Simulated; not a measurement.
# Co3IrN single point

Input file of the program:

```yaml
crystal:
  lattice:
    - [3.766571, -0.017672, -0.028785]
    - [-0.017672, 3.886747, 0.035886]
    - [-0.028785, 0.035886, 3.707512]
  atoms:
    - { symbol: Ir, position: [0.956021, 0.992477, 0.990185], spin: 1, spin_axis: [0.99996, -0.00469, -0.00764] }
    - { symbol: Co, position: [0.9821, 0.508506, 0.445947], spin: 3, spin_axis: [0.99996, -0.00469, -0.00764] }
    - { symbol: Co, position: [0.487795, 0.032306, 0.448958], spin: 3, spin_axis: [0.99996, -0.00469, -0.00764] }
    - { symbol: Co, position: [0.475659, 0.462447, 0.981482], spin: 3, spin_axis: [0.99996, -0.00469, -0.00764] }
    - { symbol: "N", position: [0.508507, 0.48179, 0.478796] }
kpoints:
  mp_grid: { grid: [5, 5, 5], shift: [0.5, 0.0, 0.0] }
magnetization:
  noncollinear: true
  spin_orbit: true
scf:
  occupations: { method: fermi_dirac, width: 0.0464 }
  lower_state_search: "off"
  max_iter: 200
hamiltonian:
  pseudopotentials: { kind: paw_fr }
  xc: pbe
basis:
  ecutwfc: 420
  fft_grid_basis: typed
output:
  forces: true
  stress: true
  eigenvalues: true
  bader: true
  populations: true
  elf: true
  write_potential: true
  volumetric_format: npy
  dos:
    e_range: [-12, 8]
    de: 0.05
    projected: { site_lists: { Co: [Co], Ir: [Ir], "N": ["N"] } }
    method: { smearing: { sigma: 0.1, scheme: gaussian } }
checkpoint:
  read: saved_state
```

The run starts from an earlier solution of this cell. Magnetic state (reached from a saved solution, and it need not be the lowest): Ir1 along (0.53, -0.85, -0.04), Co2 along (0.52, -0.85, -0.06), Co3 along (0.54, -0.84, -0.03), Co4 along (0.53, -0.84, -0.05).

Output (shortened):

```
SCF iter   1: F=—  Δρ=2.87e-2  dr2=1.35e-2  dr2_m=2.00e-1  |M|=4.49e0 ∫|m|=4.66e0 μB mc-row=0.0e0 uncertified=1
SCF iter   2: F=—  Δρ=2.03e-2  dr2=6.48e-3  dr2_m=9.92e-2  |M|=4.50e0 ∫|m|=4.67e0 μB mc-row=0.0e0
SCF iter   3: F=—  Δρ=1.42e-2  dr2=3.68e-3  dr2_m=4.90e-2  |M|=4.49e0 ∫|m|=4.66e0 μB mc-row=0.0e0
SCF iter   4: F=—  Δρ=1.02e-2  dr2=1.04e-2  dr2_m=2.48e-2  |M|=4.49e0 ∫|m|=4.66e0 μB mc-row=0.0e0
SCF iter   5: F=—  Δρ=7.04e-3  dr2=9.13e-4  dr2_m=1.20e-2  |M|=4.49e0 ∫|m|=4.66e0 μB mc-row=0.0e0
SCF iter   6: F=—  Δρ=4.96e-3  dr2=1.98e-4  dr2_m=5.93e-3  |M|=4.50e0 ∫|m|=4.67e0 μB mc-row=0.0e0
SCF iter   7: F=—  Δρ=3.49e-3  dr2=1.40e-4  dr2_m=2.94e-3  |M|=4.50e0 ∫|m|=4.67e0 μB mc-row=0.0e0
SCF iter   8: F=—  Δρ=2.45e-3  dr2=3.54e-5  dr2_m=1.45e-3  |M|=4.50e0 ∫|m|=4.67e0 μB mc-row=0.0e0
SCF iter   9: F=—  Δρ=1.93e-3  dr2=1.10e-5  dr2_m=6.50e-4  |M|=4.50e0 ∫|m|=4.67e0 μB mc-row=0.0e0
SCF iter  10: F=—  Δρ=1.36e-3  dr2=4.94e-6  dr2_m=3.24e-4  |M|=4.50e0 ∫|m|=4.67e0 μB mc-row=0.0e0
SCF iter  11: F=—  Δρ=9.58e-4  dr2=8.00e-6  dr2_m=1.61e-4  |M|=4.50e0 ∫|m|=4.67e0 μB mc-row=0.0e0
SCF iter  12: F=—  Δρ=2.69e-3  dr2=3.25e-3  dr2_m=2.41e-4  |M|=4.50e0 ∫|m|=4.67e0 μB mc-row=0.0e0  recentre
SCF iter  13: F=—  Δρ=7.19e-5  dr2=2.15e-6  dr2_m=1.09e-6  |M|=4.50e0 ∫|m|=4.67e0 μB mc-row=0.0e0
SCF iter  14: F=—  Δρ=8.25e-5  dr2=3.30e-6  dr2_m=1.74e-6  |M|=4.50e0 ∫|m|=4.67e0 μB mc-row=0.0e0
SCF iter  15: F=—  Δρ=5.45e-5  dr2=1.25e-6  dr2_m=6.51e-7  |M|=4.50e0 ∫|m|=4.67e0 μB mc-row=0.0e0
SCF iter  16: F=—  Δρ=2.31e-4  dr2=2.38e-5  dr2_m=2.28e-6  |M|=4.50e0 ∫|m|=4.67e0 μB mc-row=0.0e0  recentre
SCF iter  17: F=—  Δρ=5.97e-5  dr2=1.60e-6  dr2_m=4.80e-7  |M|=4.50e0 ∫|m|=4.67e0 μB mc-row=0.0e0
SCF iter  18: F=—  Δρ=2.62e-5  dr2=3.33e-7  dr2_m=1.70e-7  |M|=4.50e0 ∫|m|=4.67e0 μB mc-row=0.0e0
SCF iter  19: F=—  Δρ=2.25e-5  dr2=1.51e-7  dr2_m=8.04e-8  |M|=4.50e0 ∫|m|=4.67e0 μB mc-row=0.0e0
SCF iter  20: F=—  Δρ=3.43e-5  dr2=5.36e-7  dr2_m=4.46e-8  |M|=4.50e0 ∫|m|=4.67e0 μB mc-row=0.0e0  recentre
SCF iter  21: F=—  Δρ=3.13e-5  dr2=4.39e-7  dr2_m=4.26e-8  |M|=4.50e0 ∫|m|=4.67e0 μB mc-row=0.0e0
SCF iter  22: F=-27729.1202 eV  Δρ=5.66e-6  dr2=1.55e-8  dr2_m=2.82e-9  |M|=4.50e0 ∫|m|=4.67e0 μB mc-row=0.0e0
Magnetization: |M| = 4.5026 μB,  M = (+2.3882, -3.8120, -0.1977) μB
Absolute magnetization: 4.6711 μB (∫|m|, with the PAW one-centre terms)
  site 0: m = (+0.2769, -0.4449, -0.0227) μB, |m| = 0.5245 μB  (R = 1.02 Å)
  site 1: m = (+0.6232, -1.0249, -0.0711) μB, |m| = 1.2016 μB  (R = 0.74 Å)
  site 2: m = (+0.6367, -0.9972, -0.0287) μB, |m| = 1.1835 μB  (R = 0.72 Å)
  site 3: m = (+0.6614, -1.0444, -0.0599) μB, |m| = 1.2376 μB  (R = 0.76 Å)
  site 4: m = (+0.0275, -0.0432, -0.0020) μB, |m| = 0.0513 μB  (R = 0.72 Å)
Free energy (F): -27729.1202 eV
Harris-Foulkes:  -27729.1202 eV  (|F-HF|=1.33e-8)
Internal energy: -27729.0771 eV  (E = F + TS)
E sigma→0 (E₀):  -27729.0986 eV
Entropy (-TS):   -0.0431 eV (-8.618 meV/atom)
Fermi energy:    19.2334 eV
--- Forces (eV/Å), atoms counted from 1 ---
  atom   1  Ir     0.9495    -0.1821    -1.1821
  atom   2  Co     1.1708     0.0367     0.7475
  atom   3  Co    -0.6250    -2.4592     0.9141
  atom   4  Co    -0.3466     1.0035    -0.9280
  atom   5  N     -1.1487     1.6010     0.4485
--- Stress (GPa, compression-positive) ---
        3.0756       0.2116      -0.5054
        0.2116       4.3886      -2.8759
       -0.5054      -2.8759       7.6015
  P = ⅓ Tr σ = 5.0219 GPa (50.219 kbar)
--- Löwdin populations: 5 sites ---
  site symbol       q [e]
     0     Ir     16.9913
     1     Co     16.4886
     2     Co     16.4945
     3     Co     16.4906
     4      N      5.7769
  spilling = 0.0104 (of n_electrons = 73.0000)
--- Bader charges: 5 sites ---
  site symbol  charge [e]  shift [e]  m_x [muB]  m_y [muB]  m_z [muB]
     0     Ir     -0.5602     0.0046     0.2833    -0.4548    -0.0234
     1     Co      0.5901     0.0007     0.6735    -1.1072    -0.0772
     2     Co      0.5745     0.0002     0.6994    -1.0956    -0.0315
     3     Co      0.5863     0.0017     0.7040    -1.1110    -0.0637
     4      N     -1.1907     0.0068     0.0282    -0.0438    -0.0019
```

Origin: a cell with some sites substituted, so it need not be a known compound. Caveats: the SCF threshold is loose for a stress; the k mesh is coarse if the cell is a metal; atoms or cell far from equilibrium.

The run behind this (5 atoms in its input) needed 4.3 min on 2 threads (processor not recorded). The program was a development build.
